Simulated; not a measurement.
Two free-standing sheets computed with a PAW code: MgF₂ (1T monolayer, relaxed with r2SCAN, a = 3.062 Å); ZrSi₂N₄ (MoSi2N4-type monolayer, relaxed with r2SCAN, a = 3.041 Å). Levels count from the vacuum; they are Kohn-Sham or hybrid levels of free sheets, without interface dipoles, strain from stacking or quasiparticle shifts. All cells are spin-unpolarised, without nuclear motion, and some may be hypothetical.

```json
{"level": "PBE", "MgF2 valence top (eV)": "-9.78", "MgF2 conduction bottom (eV)": "-2.11", "ZrSi2N4 valence top (eV)": "-6.30", "ZrSi2N4 conduction bottom (eV)": "-5.31"}
{"level": "r2SCAN", "MgF2 valence top (eV)": "-10.31", "MgF2 conduction bottom (eV)": "-1.61", "ZrSi2N4 valence top (eV)": "-6.62", "ZrSi2N4 conduction bottom (eV)": "-5.25"}
{"level": "HSE06", "MgF2 valence top (eV)": "-11.44", "MgF2 conduction bottom (eV)": "-1.60", "ZrSi2N4 valence top (eV)": "-7.16", "ZrSi2N4 conduction bottom (eV)": "-5.16"}
{"level": "PBE0", "MgF2 valence top (eV)": "-11.86", "MgF2 conduction bottom (eV)": "-1.26", "ZrSi2N4 valence top (eV)": "-7.54", "ZrSi2N4 conduction bottom (eV)": "-4.83"}
```

**Work out the band offsets of the pair with HSE06.** Valence offset: -7.16 − (-11.44) = 4.28 eV, with ZrSi₂N₄ on top. Conduction offset: |-1.60 − (-5.16)| = 3.56 eV, with ZrSi₂N₄ lower.

**Which type of alignment is that, and where do carriers collect?** Type I: both edges of ZrSi₂N₄ lie inside the gap of MgF₂, so electrons and holes collect in ZrSi₂N₄. All levels in the table give this type.

**What is the lattice mismatch?** (3.041 − 3.062)/3.062 = -0.7 %, small enough for a commensurate stack with little strain.

**Do the edges of MgF₂ straddle the water redox levels at pH 0, −4.44 and −5.67 eV?** The conduction bottom, -1.60 eV, lies 2.84 eV above H⁺/H₂, and the valence top, -11.44 eV, 5.77 eV below O₂/H₂O: yes, before overpotentials and solvation.

Where an edge lies off the special points, it is a point of the mesh or the k point where a search put PBE's edge or least direct gap, reused for the other functionals, whose own edges may lie a little apart; PBE's own value is read along its path and can be a few hundredths of an eV high.

The meshes of the hybrids are coarse, so their gaps aren't converged to the digits shown.

Wall times with 3 to 7 atoms in the input: PBE band structure (2 runs), 4 to 5.6 s each; r2SCAN single point (2 runs), 8.4 to 12 s each; PBE relaxation (2 runs), 20 to 25 s each; r2SCAN relaxation (2 runs), 28 to 39 s each; HSE06 single point (2 runs), 66 to 95 s each; PBE0 single point (2 runs), 70 to 96 s each. They ran on 4 threads of Arm Neoverse V1 (where recorded). Launch command: `dft run input.yaml --threads 4 --pin off --max-ram 5529MiB --backend cpu --events-out ev --progress --plain --runs-dir out`. The times give a sense of scale, and aren't a controlled comparison. Some hosts were shared, so the times are rough. The program was a development build.
